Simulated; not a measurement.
Computed with DFT PBE, scalar-relativistic, plane waves, PAW. The screen uses 420 eV, coarse Γ-centred meshes (up to 0.6 Å⁻¹ on the start cell), Gaussian smearing of 0.2 eV, tolerances of 0.08 eV/Å and 0.8 GPa and 16 steps at most, with the symmetry of each start kept. No spin polarisation. Energies are free energies per atom, good to about 0.1 eV/atom between metallic cells, end volumes are rough, and groups of ends are read at 0.1 Å.

Two unrelaxed guesses for Ba₃InBP₂:

Cell 1.

Space group P6/mmm (No. 191). a = 6.825 Å, b = 6.825 Å, c = 4.584 Å, α = 90.00°, β = 90.00°, γ = 120.00°
```
atom  site  symmetry       x       y       z
  Ba    3f       mmm  0.5000  0.0000  0.0000
  In    1b     6/mmm  0.0000  0.0000  0.5000
   B    1a     6/mmm  0.0000  0.0000  0.0000
   P    2c      -6m2  0.3333  0.6667  0.0000
```

Cell 2.

Space group P6/mmm (No. 191). a = 6.997 Å, b = 6.997 Å, c = 4.342 Å, α = 90.00°, β = 90.00°, γ = 120.00°
```csv
atom,site,symmetry,x,y,z
Ba,3g,mmm,0.5000,0.0000,0.5000
In,1a,6/mmm,0.0000,0.0000,0.0000
B,1b,6/mmm,0.0000,0.0000,0.5000
P,2d,-6m2,0.3333,0.6667,0.5000
```

Task: Does the order of the two change on relaxation?

Result: As given, cell 2 is lower by 0.76 eV/atom. Relaxed, both fall into the same structure. Cell 1 goes from P6/mmm at 26.4 Å³/atom to P6/mmm at 52.1 Å³/atom and gains 4.60 eV/atom. Cell 2 goes from P6/mmm at 26.3 Å³/atom to P6/mmm at 53.1 Å³/atom and gains 3.84 eV/atom. The closest pair in cell 1 goes from Ba–P at 1.97 Å to In–B at 2.13 Å. The closest pair in cell 2 goes from Ba–P at 2.02 Å to In–B at 2.14 Å. At the end, in cell 1: around Ba lie 2 P at 2.87 Å; In has 2 B at 2.13 Å; around B lie 2 In at 2.13 Å; P has 3 Ba at 2.87 Å. The lowest end among all the guesses of this search lies 0.88 eV/atom under the better of the two.

Run times: of two of the runs behind this (PBE cell relaxation; inputs of 7 atoms), the shorter needed 63 s of wall time and the longer 70 s, on one thread of Intel Xeon 6975P-C (Granite Rapids). Launch command: `dft run input.yaml --threads 1 --pin off --max-ram 2560MiB --backend cpu --events-out ev --progress --plain --runs-dir out`. The hosts were shared, so the times are rough. The program was a development build.
